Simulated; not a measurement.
Ionic part of the dielectric constant of Zn₅CdSe₆, mode by mode

Theory: DFT PBE, scalar-relativistic, plane waves, PAW. Settings: 420 eV plane-wave cutoff, Γ-centred 6×6×4 mesh, fixed occupations. No spin polarisation. Phonons by linear response, acoustic sum rule imposed.

Space group P31m (No. 157), trigonal, a = 7.105 Å, c = 6.727 Å. Zn on a site of symmetry 3 has 4 Se at 2.47–2.49 Å; Zn on a site of symmetry m has 4 Se at 2.49–2.50 Å; Cd has 4 Se at 2.66–2.67 Å; around Se on a site of symmetry 3m lie 3 Zn at 2.50 Å and 1 Cd at 2.67 Å; Se on a site of symmetry 3 is surrounded by 4 Zn at 2.49–2.50 Å; Se on a site of symmetry m has 3 Zn at 2.47–2.49 Å and 1 Cd at 2.66 Å.

The cell was found from a structure generator's guess, not taken from experiment. The run warned that its linear response isn't converged on this k mesh, so dielectric tensors, Born charges and infrared intensities are rough, and the frequencies may be too.

The primitive cell has V = 294.11 Å³ and ε∞,zz = 7.186. Each polar mode adds Δε = (4.92064×10⁷/V)·S/ν² along z, with S its oscillator strength in e²/amu, ν in cm⁻¹ and V in Å³.

Task: From these modes, find each Δε and ε0,zz.
```csv
ν (cm⁻¹),S_zz (e²/amu)
64.33,0.00167
139.08,0.00328
156.36,0.00656
174.44,0.00867
177.04,0.3375
195.53,0.4109
197.85,0.00352
```

Result:
```tsv
ν (cm⁻¹)	Δε
64.33	0.07
139.08	0.03
156.36	0.04
174.44	0.05
177.04	1.80
195.53	1.80
197.85	0.02
```

The sum is 3.81, so ε0,zz = 11.00; the run's tensor has 10.99.

The modes are given without the long-range field that lifts LO modes in polar crystals.

Timing: the PBE phonon run behind this took 34 min of wall time on 4 threads of Intel Xeon 6975P-C (Granite Rapids), with a peak memory of 7.3 GiB. The command was `dft run input.yaml --threads 4 --pin off --max-ram 8192MiB --backend cpu --events-out ev --progress --plain --runs-dir out`. The host was shared, so the time is rough. The program was a development build.
